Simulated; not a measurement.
## Structure relaxation of Rb3As

Theory: DFT PBE, scalar-relativistic, plane waves, PAW. Cutoff 420 eV, Γ-centred k mesh, Gaussian smearing, no spin polarisation in the final step.

The start puts Rb3As on the Cu3Au (L1_2) structure type (Pm-3m, No. 221), with As in place of Au, Rb in place of Cu, at a guessed volume.

```xyz
4
Lattice="5.5223 0.0000 0.0000 0.0000 5.5223 0.0000 0.0000 0.0000 5.5223" Properties=species:S:1:pos:R:3 pbc="T T T"
Rb    0.0000    2.7612    2.7612
Rb    2.7612    0.0000    2.7612
Rb    2.7612    2.7612    0.0000
As    0.0000    0.0000    0.0000
```

Cell and atoms relax at zero pressure; the relaxation can't lower the symmetry of the start.

Energies over the elements count from the elements' standard structures at the same level, with no empirical corrections.

Task: What does it relax into?

Result: It keeps Pm-3m (No. 221). The result has the Cu3Au (L1_2) structure. Conventional cell: a = 5.551 Å. Rb is coordinated by 4 As at 3.93 Å and 8 Rb at 3.93 Å; As is coordinated by 12 Rb at 3.93 Å.

```xyz
4
Lattice="5.5514 0.0000 0.0000 0.0000 5.5514 0.0000 0.0000 0.0000 5.5514" Properties=species:S:1:pos:R:3 pbc="T T T"
Rb    0.0000    2.7757    2.7757
Rb    2.7757    0.0000    2.7757
Rb    2.7757    2.7757    0.0000
As    0.0000    0.0000    0.0000
```

Task: What are its volume, energy, density and gap?

Result: The volume per atom is 42.77 Å³, the density is 3.22 g/cm³ and the energy over the elements is -0.07 eV/atom. The gap on the 8×8×8 mesh is 0 eV (a metal).

The final run used a 8×8×8 mesh on its 4-atom cell and 0.10 eV smearing. The k mesh leaves about 4 meV/atom of noise in metals. A structure relaxed within its symmetry needn't be a true minimum. The steps took about 40 core-seconds in all.

Cost: 2 runs of about 0.65 core-minutes in all, on Arm Neoverse V2 (shared hosts).